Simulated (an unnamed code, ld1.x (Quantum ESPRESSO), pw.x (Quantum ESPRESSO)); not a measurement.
# Equation-of-state test of one ultrasoft potential (magnesium (Mg))

| Item | Value |
| --- | --- |
| Element | magnesium |
| Generator | ld1.x (Quantum ESPRESSO) 7.5 |
| Type | ultrasoft |
| Functional | PBE |
| Relativity | scalar-relativistic |
| Frozen core | [Ne] |
| Valence charge | 2 |
| Reference configuration | 3s2 3p0 |
| Partial waves | 3s (bound): rcut 2.65, rcutus 2.85 bohr; 3s channel at 2 Ry: rcut 2.65, rcutus 2.85 bohr; 3p (bound, empty): rcut 2.95, rcutus 3.50 bohr; 3p channel at 0.2 Ry: rcut 2.95, rcutus 3.50 bohr; 3d channel at -0.15 Ry: rcut 2.55, rcutus 2.75 bohr |
| Local potential | all-electron potential smoothed inside 3.35 bohr (lloc = -2) |
| Core correction | Bessel-smoothed model core inside 2.45 bohr |
| Augmentation charge | PSQ, radius 2.25 bohr |

Atomic tests: cutoffs needed: 6 Ry and 6 Ry (the cutoffs (Ry, on a coarse ladder) from which the occupation-weighted sum of valence levels, in a spherical-Bessel basis at the reference potential, stays within 10 and 1 mRy of its value at 400 Ry); ghost test: no extra level below or beside the all-electron valence levels (s, p, d, f tested) (spherical-Bessel basis up to 400 Ry, 20 bohr box); largest excitation error: +52 meV (all-electron minus pseudo) for 3s0 3p1, out of 5 test configurations.

Crystal test: fcc Mg in pw.x 7.5, no spin, 13³ k-points, Fermi–Dirac smearing 0.01 Ry, cutoffs 40/320 Ry. The reference is all-electron LAPW (unnamed code) with the same functional, mesh and smearing; V0 and B0 come from Birch–Murnaghan fits to the pressures at five volumes. Errors are pseudo minus all-electron; Δ is the rms difference of the E(V) curves that follow from these fits, minima aligned, over ±6 % about the mean V0. Mesh and smearing are coarse, so the numbers serve the comparison and aren't converged zero-temperature values; the lattice is a test structure that the element need not adopt.

```tsv
V (Å³/atom)	P all-electron (GPa)	P pseudo (GPa)
22.038	1.91	2.41
22.618	0.86	1.31
23.198	-0.07	0.33
23.778	-0.88	-0.53
24.358	-1.60	-1.29
```

All-electron: a0 = 4.524 Å (V0 = 23.15 Å³/atom), B0 = 35.0 GPa.

Pseudopotential: mean pressure error (GPa): +0.40; a0 (Å): 4.541; a0 error (%): +0.37; B0 error (%): +0.7; Δ (meV/atom): 2.0. The largest radius (3.50 bohr) exceeds half the bond length (3.02 bohr), so the spheres overlap, which is one possible source of error among others.

At the middle volume, how do free energy and pressure move when the wave cutoff is lowered (ecutrho held at 320 Ry)?

```csv
cutoff (Ry),shift of F (meV/atom),shift of P (GPa)
18,+0.1,-0.00
24,+0.1,+0.00
32,+0.0,+0.00
```

Input at the middle volume:

```
&control
  calculation='scf', prefix='x', pseudo_dir='./', outdir='./tmp', tstress=.true., disk_io='none'
/
&system
  ibrav=0, nat=1, ntyp=1, ecutwfc=40, ecutrho=320, nbnd=8,
  occupations='smearing', smearing='fd', degauss=0.01
/
&electrons
  conv_thr=1e-09, mixing_beta=0.4, electron_maxstep=70
/
ATOMIC_SPECIES
Mg 1.0 Mg.UPF
CELL_PARAMETERS angstrom
  0.00000000 2.26363734 2.26363734
  2.26363734 0.00000000 2.26363734
  2.26363734 2.26363734 0.00000000
ATOMIC_POSITIONS crystal
Mg 0.0000 0.0000 0.0000
K_POINTS automatic
13 13 13 0 0 0
```

```bash
pw.x < Mg.scf.in > Mg.scf.out
```

Lines of the output:

```
Message from routine setup:
     using ibrav=0 with symmetry is DISCOURAGED, use correct ibrav instead
     lattice parameter (alat)  =       6.0495  a.u.
     unit-cell volume          =     156.5479 (a.u.)^3
     number of electrons       =         2.00
     number of Kohn-Sham states=            8
     kinetic-energy cutoff     =      40.0000  Ry
     charge density cutoff     =     320.0000  Ry
     scf convergence threshold =      1.0E-09
     Exchange-correlation= PBE
     number of k points=    84  Fermi-Dirac smearing, width (Ry)=  0.0100
     iteration #  1     ecut=    40.00 Ry     beta= 0.40
     total energy              =      -1.99400493 Ry
     estimated scf accuracy    <       0.00327179 Ry
     iteration #  2     ecut=    40.00 Ry     beta= 0.40
     total energy              =      -1.99403878 Ry
     estimated scf accuracy    <       0.00117085 Ry
     iteration #  3     ecut=    40.00 Ry     beta= 0.40
     total energy              =      -1.99404616 Ry
     estimated scf accuracy    <       0.00000081 Ry
     iteration #  4     ecut=    40.00 Ry     beta= 0.40
     total energy              =      -1.99404630 Ry
     estimated scf accuracy    <       0.00000003 Ry
     iteration #  5     ecut=    40.00 Ry     beta= 0.40
     the Fermi energy is     3.5621 ev
!    total energy              =      -1.99404630 Ry
     estimated scf accuracy    <          2.8E-10 Ry
     smearing contrib. (-TS)   =      -0.00202172 Ry
     The total energy is F=E-TS. E is the sum of the following terms:
     one-electron contribution =       1.27254842 Ry
     hartree contribution      =       0.00306900 Ry
     xc contribution           =      -1.12400841 Ry
     ewald contribution        =      -2.14363360 Ry
     convergence has been achieved in   5 iterations
          total   stress  (Ry/bohr**3)                   (kbar)     P=        3.31
     Message from routine punch:
     Nothing written, as per user request (disk_io='none')
```

The run at the middle volume (84 k-points, 5 iterations) took about 4.8 s on one core of a shared host (Neoverse-V1, 32 threads, 247 GiB, load 31).
